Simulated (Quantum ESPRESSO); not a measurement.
# KI (Fm-3m): zone-centre phonons, part 2 of 4

Aim: the zone-centre modes of KI (Fm-3m).

Quantum ESPRESSO 7.5; DFT LDA, scalar-relativistic, plane waves, PseudoDojo norm-conserving pseudopotentials.

So far. Step 2 (A probe with smearing): A gap of 3.6 eV opens on this mesh, so the crystal is taken as an insulator; the start stands at -1.3 GPa. Step 4 (Self-consistent run for the response): The cell stands at -0.0030 GPa, close enough for phonons.

### Step 5. Linear response at Γ

At q = 0 one unit cell holds all displacements; symmetry groups them into irreducible representations that are solved one by one. The response to a field gives ε∞ and the Born charges, which polar modes need.

Contents of ph.in:

```
phonons
 &inputph
    prefix='x',
    outdir='./tmp',
    fildyn='g.dyn',
    tr2_ph=1.0d-18,
    epsil=.true.,
 /
0.000000000000 0.000000000000 0.000000000000
```

Run with:

```console
> OMP_NUM_THREADS=1 mpirun -n 4 ph.x -nk 4 -in ph.in > ph.out
```

Output:

```text
[banners, grids, parts of the stress and lines that vanish by symmetry left out]
[banner, memory and clock lines left out]
Program PHONON v.7.5

     ./tmp/x.save/

     IMPORTANT: XC functional enforced from input :
     Exchange-correlation= PW
                           (   1   4   0   0   0   0   0)
     Any further DFT definition will be discarded
     Please, verify this is what you really want

     G-vector sticks info

     Reading collected, re-writing distributed wavefunctions in ./tmp/

     Number and degeneracy of irreps per q-point
       N         xq(1)         xq(2)         xq(3)   N irreps
       1   0.000000000   0.000000000   0.000000000       2
        3   3

     Calculation of q =    0.0000000   0.0000000   0.0000000

     phonons

     bravais-lattice index     =            0
     lattice parameter (alat)  =       9.1096  a.u.
     unit-cell volume          =     534.5471 (a.u.)^3
     number of atoms/cell      =            2
     number of atomic types    =            2
     kinetic-energy cut-off    =      79.0000  Ry
     charge density cut-off    =     316.0000  Ry
     convergence threshold     =      1.0E-18
     beta                      =       0.7000
     number of iterations used =            4
     Exchange-correlation= PW
                           (   1   4   0   0   0   0   0)

     celldm(1)=    9.10962  celldm(2)=    0.00000  celldm(3)=    0.00000
     celldm(4)=    0.00000  celldm(5)=    0.00000  celldm(6)=    0.00000

     crystal axes: (cart. coord. in units of alat)
               a(1) = ( -0.7071  0.0000  0.7071 )
               a(2) = (  0.0000  0.7071  0.7071 )
               a(3) = ( -0.7071  0.7071  0.0000 )

     reciprocal axes: (cart. coord. in units 2 pi/alat)
               b(1) = ( -0.7071 -0.7071  0.7071 )
               b(2) = (  0.7071  0.7071  0.7071 )
               b(3) = ( -0.7071  0.7071 -0.7071 )

     Atoms inside the unit cell:

     Cartesian axes

     site n.  atom      mass           positions (alat units)
        1  K      39.0983   tau(    1) = (    0.00000    0.00000    0.00000  )
        2  I     126.9045   tau(    2) = (   -0.70711    0.70711    0.70711  )

     Computing dynamical matrix for
                    q = (   0.0000000   0.0000000   0.0000000 )

     49 Sym.Ops. (with q -> -q+G )

     G cutoff =  664.2445  (  50701 G-vectors)     FFT grid: ( 54, 54, 54)
     number of k points=    29
                       cart. coord. in units 2pi/alat
        k(    1) = (   0.0000000   0.0000000   0.0000000), wk =   0.0039062
        k(    2) = (  -0.0883883   0.0883883  -0.0883883), wk =   0.0312500
        k(    3) = (  -0.1767767   0.1767767  -0.1767767), wk =   0.0312500
        [... further k-points left out ...]

     PseudoPot. # 1 for K  read from file:
     ./pseudo/K.upf
     Pseudo is Norm-conserving + core correction, Zval =  9.0
     Using radial grid of 2170 points,  6 beta functions with:
                l(1) =   0
                l(2) =   0
                l(3) =   1
                l(4) =   1
                l(5) =   2
                l(6) =   2

     PseudoPot. # 2 for I  read from file:
     ./pseudo/I.upf
     Pseudo is Norm-conserving + core correction, Zval =  7.0
     Using radial grid of 1182 points,  6 beta functions with:
                l(1) =   0
                l(2) =   0
                l(3) =   1
                l(4) =   1
                l(5) =   2
                l(6) =   2

     Mode symmetry, O_h (m-3m)  point group:

     Electric field:
     Dielectric constant
     Born effective charges as d Force / d E

     Atomic displacements:
     There are    2 irreducible representations

     Representation     1      3 modes -  To be done

     Representation     2      3 modes -  To be done

     Alpha used in Ewald sum =   2.8000

     Electric Fields Calculation

      iter #   1   av.it.:   7.5
      thresh= 1.000E-02 alpha_mix =  0.700 |ddv_scf|^2 =  1.139E-07

      iter #   2   av.it.:  12.7
      thresh= 3.375E-05 alpha_mix =  0.700 |ddv_scf|^2 =  1.294E-08

      iter #   3   av.it.:  12.3
      thresh= 1.138E-05 alpha_mix =  0.700 |ddv_scf|^2 =  6.359E-11

      iter #   4   av.it.:  13.0
      thresh= 7.974E-07 alpha_mix =  0.700 |ddv_scf|^2 =  1.011E-11

      iter #   5   av.it.:  12.6
      thresh= 3.180E-07 alpha_mix =  0.700 |ddv_scf|^2 =  9.390E-14

      iter #   6   av.it.:  12.6
      thresh= 3.064E-08 alpha_mix =  0.700 |ddv_scf|^2 =  1.369E-16

      iter #   7   av.it.:  12.8
      thresh= 1.170E-09 alpha_mix =  0.700 |ddv_scf|^2 =  7.186E-18

      iter #   8   av.it.:  12.7
      thresh= 2.681E-10 alpha_mix =  0.700 |ddv_scf|^2 =  4.923E-20

     End of electric fields calculation

          Dielectric constant in cartesian axis

          (       3.126876578      -0.000000000       0.000000000 )
          (       0.000000000       3.126876578       0.000000000 )
          (       0.000000000       0.000000000       3.126876578 )

          Effective charges (d Force / dE) in cartesian axis without acoustic sum rule applied (asr)

           atom    1  K     Mean Z*:        1.10614
      Ex  (        1.10614        0.00000        0.00000 )
      Ey  (        0.00000        1.10614        0.00000 )
      Ez  (        0.00000        0.00000        1.10614 )
           atom    2  I     Mean Z*:       -1.10746
      Ex  (       -1.10746        0.00000        0.00000 )
      Ey  (        0.00000       -1.10746       -0.00000 )
      Ez  (        0.00000       -0.00000       -1.10746 )

          Effective charges Sum: Mean:       -0.00132
             -0.00132        0.00000        0.00000
              0.00000       -0.00132       -0.00000
              0.00000        0.00000       -0.00132

          Effective charges (d Force / dE) in cartesian axis with asr applied:
           atom    1  K     Mean Z*:        1.10680
      E*x (        1.10680        0.00000        0.00000 )
      E*y (        0.00000        1.10680        0.00000 )
      E*z (        0.00000        0.00000        1.10680 )
           atom    2  I     Mean Z*:       -1.10680
      E*x (       -1.10680       -0.00000       -0.00000 )
      E*y (       -0.00000       -1.10680       -0.00000 )
      E*z (       -0.00000       -0.00000       -1.10680 )

     Representation #   1 modes #   1   2   3

     Self-consistent Calculation

      iter #   1   av.it.:   5.9
      thresh= 1.000E-02 alpha_mix =  0.700 |ddv_scf|^2 =  3.756E-08

      iter #   2   av.it.:  12.9
      thresh= 1.938E-05 alpha_mix =  0.700 |ddv_scf|^2 =  4.980E-09

      iter #   3   av.it.:  12.8
      thresh= 7.057E-06 alpha_mix =  0.700 |ddv_scf|^2 =  5.174E-11

      iter #   4   av.it.:  13.4
      thresh= 7.193E-07 alpha_mix =  0.700 |ddv_scf|^2 =  3.562E-12

      iter #   5   av.it.:  13.1
      thresh= 1.887E-07 alpha_mix =  0.700 |ddv_scf|^2 =  2.408E-14

      iter #   6   av.it.:  12.9
      thresh= 1.552E-08 alpha_mix =  0.700 |ddv_scf|^2 =  1.759E-16

[...]
End of self-consistent calculation

     Convergence has been achieved

     Representation #   2 modes #   4   5   6

     Self-consistent Calculation

[...]
iter #   2   av.it.:  13.5
      thresh= 5.216E-05 alpha_mix =  0.700 |ddv_scf|^2 =  5.206E-08

      iter #   3   av.it.:  13.0
      thresh= 2.282E-05 alpha_mix =  0.700 |ddv_scf|^2 =  3.522E-10

      iter #   4   av.it.:  12.8
      thresh= 1.877E-06 alpha_mix =  0.700 |ddv_scf|^2 =  1.002E-11

      iter #   5   av.it.:  13.1
      thresh= 3.166E-07 alpha_mix =  0.700 |ddv_scf|^2 =  2.260E-13

      iter #   6   av.it.:  13.1
      thresh= 4.754E-08 alpha_mix =  0.700 |ddv_scf|^2 =  6.008E-16

      iter #   7   av.it.:  12.9
      thresh= 2.451E-09 alpha_mix =  0.700 |ddv_scf|^2 =  1.707E-17

      iter #   8   av.it.:  13.0
      thresh= 4.132E-10 alpha_mix =  0.700 |ddv_scf|^2 =  1.242E-20

     End of self-consistent calculation

     Convergence has been achieved

     Number of q in the star =    1
     List of q in the star:
          1   0.000000000   0.000000000   0.000000000

          Dielectric constant in cartesian axis

          (       3.126876578      -0.000000000       0.000000000 )
          (       0.000000000       3.126876578       0.000000000 )
          (       0.000000000       0.000000000       3.126876578 )

          Effective charges (d Force / dE) in cartesian axis without acoustic sum rule applied (asr)

           atom    1  K     Mean Z*:        1.10614
      Ex  (        1.10614        0.00000        0.00000 )
      Ey  (        0.00000        1.10614        0.00000 )
      Ez  (        0.00000        0.00000        1.10614 )
           atom    2  I     Mean Z*:       -1.10746
      Ex  (       -1.10746        0.00000        0.00000 )
      Ey  (        0.00000       -1.10746       -0.00000 )
      Ez  (        0.00000       -0.00000       -1.10746 )

          Effective charges Sum: Mean:       -0.00132
             -0.00132        0.00000        0.00000
              0.00000       -0.00132       -0.00000
              0.00000        0.00000       -0.00132

          Effective charges (d Force / dE) in cartesian axis with asr applied:
           atom    1  K     Mean Z*:        1.10680
      E*x (        1.10680        0.00000        0.00000 )
      E*y (        0.00000        1.10680        0.00000 )
      E*z (        0.00000        0.00000        1.10680 )
           atom    2  I     Mean Z*:       -1.10680
      E*x (       -1.10680       -0.00000       -0.00000 )
      E*y (       -0.00000       -1.10680       -0.00000 )
      E*z (       -0.00000       -0.00000       -1.10680 )

     Diagonalizing the dynamical matrix

     q = (    0.000000000   0.000000000   0.000000000 )

 **************************************************************************
     freq (    1) =       0.013460 [THz] =       0.448991 [cm-1]
     freq (    2) =       0.013460 [THz] =       0.448991 [cm-1]
     freq (    3) =       0.013460 [THz] =       0.448991 [cm-1]
     freq (    4) =       3.440450 [THz] =     114.761066 [cm-1]
     freq (    5) =       3.440450 [THz] =     114.761066 [cm-1]
     freq (    6) =       3.440450 [THz] =     114.761066 [cm-1]
 **************************************************************************

     Mode symmetry, O_h (m-3m)  point group:

     freq (   1-   3) =          0.4  [cm-1]   --> T_1u G_15  G_4- I
     freq (   4-   6) =        114.8  [cm-1]   --> T_1u G_15  G_4- I
```

Wall time 3.8 min (4 MPI ranks of Arm Neoverse V2, shared host).

Numbers from this step:

```yaml
miss_of_the_charge_sum_rule: 0.001320 e
largest_acoustic_frequency_at_the_zone_centre_before_the_sum_rule: 0.45 cm⁻¹
highest_optical_zone_centre_mode_no_lo_to_term: 114.8 cm⁻¹
lowest_optical_zone_centre_mode: 114.8 cm⁻¹
mean_high_frequency_dielectric_constant: 3.127
largest_born_charge_in_size_third_of_the_trace: 1.107 e
```

Born charge (rows field, columns displacement), before the sum rule (e), principal values of the symmetric part by kind of site:

```tsv
atom	atoms with these values	low	middle	high	mean
K1	1	1.11	1.11	1.11	1.11
I2	1	-1.11	-1.11	-1.11	-1.11
```

In full for I2:

```
-1.11  0.00  0.00
 0.00 -1.11  0.00
 0.00  0.00 -1.11
```

High-frequency dielectric tensor:

```
3.13 0.00 0.00
0.00 3.13 0.00
0.00 0.00 3.13
```

The acoustic modes at Γ come out as far as 0.5 cm⁻¹ from zero, where they should vanish, a small numerical error; the Born charges miss their sum rule by 0.0013 e, which is good.

### Step 6. Modes with the sum rule

A rigid shift of the crystal must cost nothing, but grids and finite bases break this; the acoustic sum rule is imposed before the matrix is diagonalised again. With Born charges the intensities follow, and the static dielectric tensor.

Contents of dynmat.in:

```
 &input
    fildyn='g.dyn',
    asr='simple',
    fileig='dynmat.eig',
    lperm=.true.,
 /
```

Run with:

```console
> dynmat.x -in dynmat.in > dynmat.out
```

Output:

```text
[banner, memory and clock lines left out]
Program DYNMAT v.7.5

     Reading Dynamical Matrix from file g.dyn
     ...Force constants read
     ...epsilon and Z* read
     A direction for q was not specified:TO-LO splitting will be absent

     Polarizability (A^3 units)
     multiply by 0.585152 for Clausius-Mossotti correction
        13.406697    0.000000    0.000000
        -0.000000   13.406697    0.000000
         0.000000    0.000000   13.406697

     IR activities are in (D/A)^2/amu units

# mode   [cm-1]    [THz]      IR
    1     -0.00   -0.0000    0.0000
    2      0.00    0.0000    0.0000
    3      0.00    0.0000    0.0000
    4    114.76    3.4404    0.9456
    5    114.76    3.4404    0.9456
    6    114.76    3.4404    0.9456

Electronic dielectric permittivity tensor (relative, adimensional)
         3.126877    0.000000    0.000000
        -0.000000    3.126877    0.000000
         0.000000    0.000000    3.126877

 ... with zone-center polar mode contributions
         5.060112    0.000000   -0.000000
         0.000000    5.060112    0.000000
        -0.000000    0.000000    5.060112
```

The job ended after 0.47 s (1 thread).

Read from the output:

| Quantity | Value |
| --- | --- |
| mean static dielectric constant | 5.060 |

Unit eigenvectors of the mass-weighted matrix after the sum rule; no LO-TO term. The modes at Γ (shares of kinetic energy by element, %):

```tsv
mode	frequency (cm⁻¹)	symmetry	K %	I %
1	0.0	acoustic	24	76
2	0.0	acoustic	24	76
3	0.0	acoustic	24	76
4	114.8	T1u	76	24
5	114.8	T1u	76	24
6	114.8	T1u	76	24
```

Displacements in mode 4 (114.8 cm⁻¹), the largest set to 1:
```
K1   0.00  0.00  1.00
I2   0.00  0.00 -0.31
```

Degenerate modes summed, no LO-TO term. Lines of the infrared spectrum (strongest = 100):

```tsv
position (cm⁻¹)	lines merged	label	IR intensity, relative
115	3	T1u	100
```

Static dielectric tensor (ions relaxed, fixed cell):

```
5.06 0.00 0.00
0.00 5.06 0.00
0.00 0.00 5.06
```

The rule moves no optical mode by more than 0.1 cm⁻¹.

### Step 7. The LO-TO splitting (1 0 0)

A longitudinal polar mode sets up a macroscopic field that stiffens it; the term hangs on the direction from which q goes to zero.

Contents of dynmat.in:

```
 &input
    fildyn='g.dyn',
    asr='simple',
    fileig='dynmat.eig',
    q(1)=1.0,
    q(2)=0.0,
    q(3)=0.0,
 /
```

Run with:

```console
> dynmat.x -in dynmat.in > dynmat.out
```

Output:

```text
[banner, memory and clock lines left out]
Program DYNMAT v.7.5

     Reading Dynamical Matrix from file g.dyn
     ...Force constants read
     ...epsilon and Z* read

     Polarizability (A^3 units)
     multiply by 0.585152 for Clausius-Mossotti correction
        13.406697    0.000000    0.000000
        -0.000000   13.406697    0.000000
         0.000000    0.000000   13.406697

     IR activities are in (D/A)^2/amu units

# mode   [cm-1]    [THz]      IR
    1     -0.00   -0.0000    0.0000
    2     -0.00   -0.0000    0.0000
    3      0.00    0.0000    0.0000
    4    114.76    3.4404    0.9456
    5    114.76    3.4404    0.9456
    6    145.98    4.3765    0.9456
```

Wall time 0.47 s (1 thread).

Numbers from this step:

```yaml
highest_mode_moved_by_the_lo_to_term: 146.0 cm⁻¹
```

Zone-centre frequencies as printed; negative means imaginary. Modes:

```tsv
mode	frequency (cm⁻¹)
1	0
2	0
3	0
4	114.8
5	114.8
6	146
```

The field moves one mode, from 115 to 146 cm⁻¹; the others stay.

### Step 8. Self-consistent run for the response, volume × 0.94

Bonds stiffen under compression, so frequencies follow the volume; the atoms are not relaxed anew.

Contents of scf.in:

```
 &control
    calculation='scf',
    prefix='x',
    outdir='./tmp',
    pseudo_dir='./pseudo',
    tprnfor=.true.,
    tstress=.true.,
 /
 &system
    ibrav=0,
    nat=2,
    ntyp=2,
    ecutwfc=79.0,
    occupations='fixed',
    nbnd=10,
 /
 &electrons
    conv_thr=1.0d-12,
    mixing_beta=0.7,
    electron_maxstep=100,
 /
ATOMIC_SPECIES
 K      39.0983  K.upf
 I     126.9045  I.upf
CELL_PARAMETERS angstrom
    -3.339097271    0.000000000    3.339097271
     0.000000000    3.339097271    3.339097271
    -3.339097271    3.339097271    0.000000000
ATOMIC_POSITIONS crystal
 K      0.000000000   0.000000000   0.000000000
 I      0.500000000   0.500000000   0.500000000
K_POINTS automatic
 8 8 8 0 0 0
```

Run with:

```console
> OMP_NUM_THREADS=1 mpirun -n 4 pw.x -nk 4 -in scf.in > scf.out
```

Output:

```text
[banners, grids, parts of the stress and lines that vanish by symmetry left out]
[banner, memory and clock lines left out]
Program PWSCF v.7.5

[...]
kinetic-energy cutoff     =      79.0000  Ry
     charge density cutoff     =     316.0000  Ry
     scf convergence threshold =      1.0E-12
[...]
Exchange-correlation= SLA  PW   NOGX NOGC
                           (   1   4   0   0   0   0   0)
[...]
48 Sym. Ops., with inversion, found
[...]
number of k points=    29
[...]
End of self-consistent calculation
[...]
highest occupied, lowest unoccupied level (ev):     2.4268    6.4660
!    total energy              =     -86.08937367 Ry
[...]
convergence has been achieved in   9 iterations
[...]
atom    1 type  1   force =    -0.00000000   -0.00000000    0.00000000
     atom    2 type  2   force =    -0.00000000   -0.00000000    0.00000000
     Total force =     0.000000     Total SCF correction =     0.000000
[...]
total   stress  (Ry/bohr**3)                   (kbar)     P=       11.51
[...]
XML data file, charge density, pseudopotentials, collected wavefunctions
```

Run time: 12 s. Hardware: 4 MPI ranks.

This step gave:

```
volume per atom   : 37.23 Å³
pressure          : 1.151 GPa
gap on the k-mesh : 4.039 eV
```

(Continued in part 3 of 4.)

[Host names and launcher messages were left out of these logs when they were recorded.]

[Logs are printed without paths, hosts, clocks, repeated set-up lines and the standing remarks that a program may print on its own settings, such as how far it seeks lower states.]

[Hosts, paths, dates, database ids (printed as entryN), source tags and the programs' standing remarks are cut or masked in the printed files.]
